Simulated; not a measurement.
MgTe: from a first guess to the relaxed CsCl type

First guess:

```xyz
2
Lattice="3.3201 0.0000 0.0000 0.0000 3.3201 0.0000 0.0000 0.0000 3.3201" Properties=species:S:1:pos:R:3 pbc="T T T"
Mg    0.0000    0.0000    0.0000
Te    1.6601    1.6601    1.6601
```

All numbers below come from an electronic-structure code, DFT, PBE, PAW with the program's default frozen-core files, scalar-relativistic.

Cell and atoms relax within the symmetry of the start on a 11×11×11 k mesh with 0.05 eV Fermi–Dirac smearing.

The start is built from a prototype, known or not as a phase of this compound; the cutoff is 420 eV.

No spin–orbit coupling, which matters for the heavy atoms here.

**Question.** What is the pressure of the first guess?

**Answer.** 30.4 GPa.

**Question.** What does it relax to?

**Answer.** a = 3.713 Å, b = 3.713 Å, c = 3.713 Å, α = 90.00°, β = 90.00°, γ = 90.00° (conventional cell), 25.59 Å³ per atom:
```cif
data_structure
_symmetry_space_group_name_H-M 'Pm-3m'
_symmetry_Int_Tables_number 221
_cell_length_a 3.7126
_cell_length_b 3.7126
_cell_length_c 3.7126
_cell_angle_alpha 90.000
_cell_angle_beta 90.000
_cell_angle_gamma 90.000
_cell_volume 51.17
loop_
_atom_site_label
_atom_site_type_symbol
_atom_site_symmetry_multiplicity
_atom_site_Wyckoff_symbol
_atom_site_fract_x
_atom_site_fract_y
_atom_site_fract_z
_atom_site_occupancy
Mg1 Mg 1 a 0.00000 0.00000 0.00000 1
Te1 Te 1 b 0.50000 0.50000 0.50000 1
```

**Question.** How much energy does the relaxation release?

**Answer.** 519 meV/atom.

Time and hardware: the run behind this (2 atoms in its input) took 18 s of wall time on one thread of Arm Neoverse V1, with a peak memory of 0.34 GiB. Command: `dft run input.yaml --threads 1 --pin off --max-ram 2048MiB --backend cpu --events-out ev --progress --plain --runs-dir out`. The host was shared, so the time is rough. The program was a development build.
